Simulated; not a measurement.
Ga3Bi4B, ordered on the zincblende lattice (I-42m) with 8 atoms a cell: a band-structure calculation in a PAW code (PBE). The geometry is the r2SCAN minimum.

```yaml
crystal:
  lattice:
    - [-3.0752167323, 3.0752167323, 6.11220432]
    - [3.0752167323, -3.0752167323, 6.11220432]
    - [3.0752167323, 3.0752167323, -6.11220432]
  atoms:
    - { symbol: B, position: [0.0, 0.0, 0.0] }
    - { symbol: Bi, position: [0.3412687009, 0.3412687009, 0.4496161829] }
    - { symbol: Ga, position: [0.75, 0.25, 0.5] }
    - { symbol: Bi, position: [0.108347482, 0.6587312991, 0.0] }
    - { symbol: Ga, position: [0.5, 0.5, 0.0] }
    - { symbol: Bi, position: [0.891652518, 0.891652518, 0.5503838171] }
    - { symbol: Ga, position: [0.25, 0.75, 0.5] }
    - { symbol: Bi, position: [0.6587312991, 0.108347482, 0.0] }
kpoints:
  mp_grid: { grid: [6, 6, 6] }
  band_path:
    path:
      - [[0.0, 0.0, 0.0], [3.183160479904e-17, 4.270664447998e-18, 0.5], [0.25, 0.25, 0.25], [-1.264656840058e-17, 0.5, 4.798606486129e-17], [0.0, 0.0, 0.0], [0.5, 0.5, -0.5], [0.3132842648861, 0.6867157351139, -0.3132842648861]]
      - [[-0.3132842648861, 0.3132842648861, 0.3132842648861], [0.0, 0.0, 0.0]]
      - [[3.183160479904e-17, 4.270664447998e-18, 0.5], [-0.1265685297723, 0.1265685297723, 0.5]]
      - [[0.5, 0.5, -0.1265685297723], [0.5, 0.5, -0.5]]
    npoints: 10
hamiltonian:
  xc: pbe
scf:
  occupations: { method: fermi_dirac, width: 0.02 }
  n_extra_bands: 6
output:
  forces: true
  stress: true
  eigenvalues: true
  write_density: true
  write_potential: true
  elf: true
  volumetric_format: npy
```

The output follows, shortened, with numbered blanks.
```
scf.n_extra_bands = 6 over 51 filled bands (N_el = 102.0): the run solves 57 bands
Functional definition: PBE
Crystal: 8 atoms, lattice volume = 231.211 Å³
Basis set: ecut = 420 eV, 4557 PW (Γ)
Symmetry: 8 space group operations
Space group: I-42m (ITA 121)
[1]
SCF 1 converged in 8 iterations: F = -61089.180409 eV  dr2 = 8.27e-9
Free energy (F): -61089.180409 eV
Internal energy: -61089.179308 eV  (E = F + TS)
E sigma→0 (E₀):  -61089.179858 eV
Entropy (-TS):   -0.001101 eV (-0.138 meV/atom)
Fermi energy:    8.206512 eV
--- Forces (eV/Å), atoms counted from 1 ---
[2]
--- Stress (GPa, compression-positive) ---
        1.724401       0.000000       0.000000
        0.000000       1.724401       0.000000
        0.000000       0.000000       1.780435
  P = ⅓ Tr σ = 1.7431 GPa (17.431 kbar)
```

Problem. Give the withheld lines. They hold the forces, the count of irreducible k points.

Solution.
```
[1]
k-points: 30 of 216 (time reversal used)
[2]
  atom   1  B       0.00000      0.00000      0.00000
  atom   2  Bi    -0.07860    -0.07860    -0.09657
  atom   3  Ga      0.00000      0.00000      0.00000
  atom   4  Bi      0.07860    -0.07860      0.09657
  atom   5  Ga      0.00000      0.00000      0.00000
  atom   6  Bi      0.07860      0.07860    -0.09657
  atom   7  Ga      0.00000      0.00000      0.00000
  atom   8  Bi    -0.07860      0.07860      0.09657
```

Levels along the path, in eV from the valence top (v1 is the last filled band, c1 the first empty one):

| point | distance (1/Å) | v3 | v2 | v1 | c1 | c2 |
| --- | --- | --- | --- | --- | --- | --- |
| Γ | 0.00 | -1.53 | -0.08 | 0.00 | 0.00 | 0.59 |
| · | 0.36 | -1.82 | -1.46 | -0.34 | 0.73 | 1.21 |
| X | 0.72 | -1.14 | -1.05 | -0.91 | -0.49 | -0.35 |
| · | 0.85 | -1.41 | -1.14 | -0.91 | -0.12 | 0.24 |
| P | 0.98 | -1.53 | -1.14 | -0.92 | 0.20 | 0.91 |
| · | 1.23 | -1.79 | -1.49 | -1.32 | 0.91 | 1.04 |
| N | 1.49 | -2.17 | -1.49 | -1.21 | 1.57 | 1.86 |
| · | 1.78 | -2.15 | -0.89 | -0.51 | 0.89 | 1.45 |
| Γ | 2.06 | -1.53 | -0.08 | 0.00 | 0.00 | 0.59 |
| · | 2.32 | -2.31 | -0.74 | -0.74 | 0.44 | 1.05 |
| M | 2.58 | -1.89 | -1.51 | -1.51 | 0.52 | 0.59 |
| · | 2.77 | -1.97 | -1.49 | -1.44 | 0.65 | 1.01 |
| S | 2.96 | -2.09 | -1.35 | -1.01 | 0.83 | 1.50 |
| S₀ | 2.96 | -2.09 | -1.35 | -1.01 | 0.83 | 1.50 |
| · | 3.21 | -1.79 | -1.27 | -1.02 | 1.27 | 1.58 |
| · | 3.53 | -1.67 | -0.13 | -0.06 | 0.12 | 0.68 |
| Γ | 3.60 | -1.53 | -0.08 | 0.00 | 0.00 | 0.59 |
| X | 3.60 | -1.14 | -1.05 | -0.91 | -0.49 | -0.35 |
| · | 3.65 | -1.19 | -1.12 | -0.93 | -0.39 | -0.27 |
| · | 3.74 | -1.47 | -1.40 | -1.02 | -0.03 | 0.08 |
| R | 3.78 | -1.59 | -1.52 | -1.05 | 0.14 | 0.26 |
| G | 3.78 | -1.59 | -1.52 | -1.05 | 0.14 | 0.26 |
| · | 3.89 | -1.80 | -1.70 | -1.16 | 0.60 | 0.83 |
| · | 4.16 | -1.88 | -1.73 | -1.44 | 0.80 | 0.91 |
| M | 4.32 | -1.89 | -1.51 | -1.51 | 0.52 | 0.59 |

Command: `dft run input.yaml --threads 2 --pin off --max-ram 20275MiB --backend cpu --events-out ev --progress --plain --runs-dir out`.

Problem. What wall time did it need on 2 threads of AMD EPYC 7R13 Processor (Zen 3) (shared host), load about 2.1 per core, and how much host memory at the peak?

Solution. About 38 s, with a peak of 1.2 GiB.

Spin-unpolarised throughout. Whether this structure exists isn't addressed.

Spin-orbit coupling is left out.

Where bands overlap, v1 and c1 are numbered by the electron count and aren't everywhere filled or empty.

Overlapping bands make a metal at that level, for which these meshes are coarse; small forces, stresses and energy differences are uncertain. A small overlap in a semilocal functional can be an artefact that a hybrid or GW lifts.
